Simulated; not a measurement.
input.yaml

```yaml
crystal:
  lattice:
    - [3.5962841651, -2.0038196035, 0.0]
    - [3.5962841651, 2.0038196035, 0.0]
    - [0.0, 0.0, 8.5733404649]
  atoms:
    - { symbol: Br, position: [0.8475370174, 0.1524629826, 0.120046265] }
    - { symbol: Br, position: [0.6524629826, 0.3475370174, 0.620046265] }
    - { symbol: Br, position: [0.1524629826, 0.8475370174, 0.879953735] }
    - { symbol: Br, position: [0.3475370174, 0.6524629826, 0.379953735] }
hamiltonian:
  xc: pbesol
  pseudopotentials:
    kind: paw
    paw:
      Br: "pseudopotentials/Br.paw"
basis:
  ecutwfc: 420
  fft_grid_basis: typed
kpoints:
  mp_grid: { grid: [8, 8, 4], shift: [0, 0, 0] }
magnetization:
  spin_polarized: false
scf:
  occupations: { method: fermi_dirac, width: 0.05 }
```

Terminal output

```
Warning: the record states the generating functional pbe (its physics header spells it `PBE`), which answers neither for hamiltonian.xc's functional nor for the pbesol family's — results may be inconsistent (PPs are generated against a specific XC)
Engine: dft, x86_64-unknown-linux-gnu
Pseudopotentials: kind: paw
Pseudopotential: Br, paw, valence charge 7, recommended cutoff 420 eV (normal) 
Functional definition: PBEsol
  exchange = pbesol_x
  correlation = pbesol_c
Crystal: 4 atoms, lattice volume = 123.564 Å³
Basis set: ecut = 420 eV, 2391 PW (Γ)
Bands: 18, of which v1, the nominal top of the filled ones, is band 14 counted from 1 (13 counted from 0)
Symmetry: 8 space group operations
Space group: Cmce (ITA 64), of the structure as read, at distance tolerance 5.0e-5 Å
k-points: 63 of 256
Non-local potential: Br, projectors of the file, l = 0: 2, l = 1: 2, l = 2: 2
PAW form: soft (Blöchl's): semilocal exchange-correlation on the pseudo side does not see the compensation charge
PAW frozen core: Br, regenerated for the run's functional, and the local potential with it (the file was generated under x = pbe(κ = 0.804, μ = 0.2195149727645171), c = pbe(β = 0.06672455060314922))
PAW one-centre angular grid: Br, 110 points (default); XC on 64 Gauss nodes
Initial density: superposition of atomic densities (neutral atoms: chi_scale 0, normalization atom), corrected by the library's trained network
Initial wavefunctions: pseudopotential atomic-orbital guess
Functional: x = pbesol(κ = 0.804, μ = 0.12345679012345678), c = pbesol(β = 0.046)
SCF iter   1: F=—  HF=-10945.889236 eV  |F-HF|=—  |Δ(HF+E_count)|=         —  Δρ=2.15e-3  dr2=4.82e-3  ethr=1.77e-3  ⟨swp⟩=6.3  Hψ=6597  notcnv=0
SCF iter   2: F=—  HF=-10945.890435 eV  |F-HF|=—  |Δ(HF+E_count)|=   1.20e-3  Δρ=1.24e-3  dr2=1.54e-3  ethr=1.72e-5  ⟨swp⟩=2.1  Hψ=2522  notcnv=0
SCF iter   3: F=—  HF=-10945.890587 eV  |F-HF|=—  |Δ(HF+E_count)|=   1.53e-4  Δρ=2.04e-4  dr2=5.32e-5  ethr=5.49e-6  ⟨swp⟩=2.9  Hψ=2165  notcnv=0
SCF iter   4: F=—  HF=-10945.890589 eV  |F-HF|=—  |Δ(HF+E_count)|=   1.46e-6  Δρ=7.51e-5  dr2=8.16e-6  ethr=1.90e-7  ⟨swp⟩=3.0  Hψ=2155  notcnv=0
SCF iter   5: F=—  HF=-10945.890595 eV  |F-HF|=—  |Δ(HF+E_count)|=   6.18e-6  Δρ=1.56e-5  dr2=3.76e-7  ethr=2.92e-8  ⟨swp⟩=2.8  Hψ=2024  notcnv=0
SCF iter   6: F=-10945.890595 eV  HF=-10945.890595 eV  |F-HF|=7.54e-9  |Δ(HF+E_count)|=   3.87e-7  Δρ=3.69e-6  dr2=1.63e-8  ethr=3.57e-10  ⟨swp⟩=3.0  Hψ=3075  notcnv=0
SCF 1 converged in 6 iterations: F = -10945.890595 eV  dr2 = 1.63e-8
SCF converged after 6 iterations
Free energy (F): -10945.890595 eV
Harris-Foulkes:  -10945.890595 eV  (|F-HF|=7.54e-9)
Internal energy: -10945.890595 eV  (E = F + TS)
E sigma→0 (E₀):  -10945.890595 eV
Entropy (-TS):   -0.000001 eV (-0.000 meV/atom)
Fermi energy:    3.102521 eV
--- Per-component energies (eV) ---
  E_band       = -92.607519
  E_kinetic    = 526.562117
  E_local      = -879.856144  (includes V_loc(G=0)·N_el)
  E_nonlocal   = 282.377504
  E_hartree    = 217.330892
  E_xc         = -1040.081762
  E_vxc        = -408.066222  (∫ρ·V_xc dr)
  E_paw        = -8813.010033  (= ΣΔE_a)
  E_vpaw       = -48.286620  (= ΣTr[D̂ρ^β])
  E_aug_tail   = -0.000000  (compensation charges beyond the density's cutoff)
  E_ewald      = -1239.582250
  E_core_change = 0.369081  (= ΣΔE_core)
  E_smearing   = -0.000001  (= −TS)
  E_closure    = 0.000000  (closes the sum)
  Σ components = -10945.890595   (vs F -10945.890595, Δ=0.00e0)
```

Timing: the run behind this (4 atoms in its input) took 8 s of wall time on 2 threads (processor not recorded). The program was a development build.
